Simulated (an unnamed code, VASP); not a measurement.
Na3H in VASP and in the unnamed code

```
Na H
1.0
     2.52186    0.00000    0.00000
     0.00000    3.95901    0.00000
     0.00000    0.00000    7.61835
Na H
3 1
Direct
  0.50000 0.00000 0.00000
  0.50000 0.00000 0.68777
  0.50000 0.00000 0.31223
  0.00000 0.00000 0.50000
```

Alike in both runs: task relaxation of cell and atoms; functional PBE; k mesh 6 × 4 × 2; occupations gaussian, width 0.1 eV; no spin polarisation.

```csv
,VASP,unnamed code
version,VASP 6.6.1,unnamed code
potentials or method,"VASP PAW PBE potentials, release 64 (Na_pv, H)","scalar-relativistic, plane waves, PAW"
plane-wave cutoff (eV),600,420
valence electrons in the cell,22,28
```

The unnamed code gave:

```
gap on the k mesh at the Fermi level, each at its own relaxed structure (eV) : none
relaxed volume (Å³/atom)                                                     : 28.98
relaxed cell length with the largest relative difference (Å)                 : 3.490
energy change over the relaxation (meV/atom)                                 : -659
```

Estimate VASP's values.

gap on the k mesh at the Fermi level, each at its own relaxed structure (eV): none; relaxed volume (Å³/atom): 28.96; relaxed cell length with the largest relative difference (Å): 3.518; energy change over the relaxation (meV/atom): -654.

A gap of «none» marks a metal or a gap that the smearing closes. The two sets of potentials don't hold the same shells in valence.

Caveats: the k mesh is coarse (spacing up to 0.42 Å⁻¹), so the values aren't converged; the volume moved by over 15 % (VASP).

Cost of the runs:

- unnamed code: 13 s of wall time on 1 thread of an AMD EPYC 9R14 (Zen 4), started by `dft run input.yaml --threads 1 --pin off --max-ram 2560MiB --backend cpu --events-out ev --progress --plain --runs-dir out`.

Each run was timed once on a shared host, so it is rough. The unnamed code's time covers its whole relaxation, of 14 steps. The unnamed code was a development build.
